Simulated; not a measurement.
Theory: DFT PBE, scalar-relativistic, plane waves, PAW. All cells share a 420 eV cutoff and Γ-centred k meshes spaced about 0.3 Å⁻¹ or finer (0.25 for metals, 2π included). Collinear spin where magnetic atoms keep a moment.

These are static total energies at zero pressure.

Two forms of K4ScTl3 were relaxed alike.

A. (ferromagnetic moments up to 0.6 μB)

Space group P4/mmm (No. 123). a = 4.676 Å, b = 4.676 Å, c = 15.015 Å, α = 90.00°, β = 90.00°, γ = 90.00°
| atom | site | symmetry | x | y | z |
| --- | --- | --- | --- | --- | --- |
| K | 2g | 4mm | 0.0000 | 0.0000 | 0.8736 |
| K | 2g | 4mm | 0.0000 | 0.0000 | 0.3693 |
| Sc | 1c | 4/mmm | 0.5000 | 0.5000 | 0.0000 |
| Tl | 2h | 4mm | 0.5000 | 0.5000 | 0.2116 |
| Tl | 1d | 4/mmm | 0.5000 | 0.5000 | 0.5000 |

B. (ferromagnetic moments up to 0.4 μB)

Space group Pm-3m (No. 221). a = 6.837 Å, b = 6.837 Å, c = 6.837 Å, α = 90.00°, β = 90.00°, γ = 90.00°
```json
{"atom": "K", "site": "3c", "symmetry": "4/mm.m", "x": "0.0000", "y": "0.5000", "z": "0.5000"}
{"atom": "K", "site": "1b", "symmetry": "m-3m", "x": "0.5000", "y": "0.5000", "z": "0.5000"}
{"atom": "Sc", "site": "1a", "symmetry": "m-3m", "x": "0.0000", "y": "0.0000", "z": "0.0000"}
{"atom": "Tl", "site": "3d", "symmetry": "4/mm.m", "x": "0.5000", "y": "0.0000", "z": "0.0000"}
```

**Question.** Which is lower in energy, and by how much?

**Answer.** A is lower, by 55 meV/atom. A has space group P4/mmm (No. 123), 41.0 Å³/atom and no gap on its mesh; B has space group Pm-3m (No. 221), 39.9 Å³/atom and no gap. Counting all near atoms (those within 1.25 times the shortest distance at each site; a plus sign parts nearer from farther groups; a slash parts the counts of unlike sites), A has K 10, Sc 2+8, Tl 1+4/8+6 and B has K 6, Sc 6, Tl 6. Even the lower one lies +0.20 eV/atom against the reference forms of the elements (uncorrected), so neither is stable at this level. In A, K on its first site is surrounded by 4 Tl at 3.55 Å, 2 K at 3.65–3.80 Å, 4 Sc at 3.81 Å and 4 K at 4.68 Å; Sc has 2 Tl at 3.18 Å and 8 K at 3.81 Å; Tl on a site of symmetry 4mm is surrounded by 1 Sc at 3.18 Å, 4 K at 3.55 Å, 4 K at 4.07 Å and 1 Tl at 4.33 Å; 2 more sites not described. In B, K on a site of symmetry 4/mmm is surrounded by 2 K at 3.42 Å and 4 Tl at 3.42 Å; Sc has 6 Tl at 3.42 Å; Tl is surrounded by 2 Sc at 3.42 Å and 4 K at 3.42 Å; 1 more site not described. Both come from trial cells of a structure search, whose lowest cell (P1, 42.2 Å³/atom) lies 173 meV/atom below the lower of the two.

These runs have no spin–orbit coupling, which can matter for Tl. The magnetic state reached may not be the lowest. Cells relaxed within their symmetry can be saddle points. Some structure types and database cells were kept out of the candidates from the start, so a known form may be missing.

Timing: 3 of the runs behind this (PBE cell relaxation; inputs of 8 atoms) needed 2.9 to 19 min of wall time each, on one thread of Intel Xeon at 2.7 GHz. Launch command: `dft run input.yaml --threads 1 --pin off --max-ram 2560MiB --backend cpu --events-out ev --progress --plain --runs-dir out`. The hosts were shared, and the program was a development build.
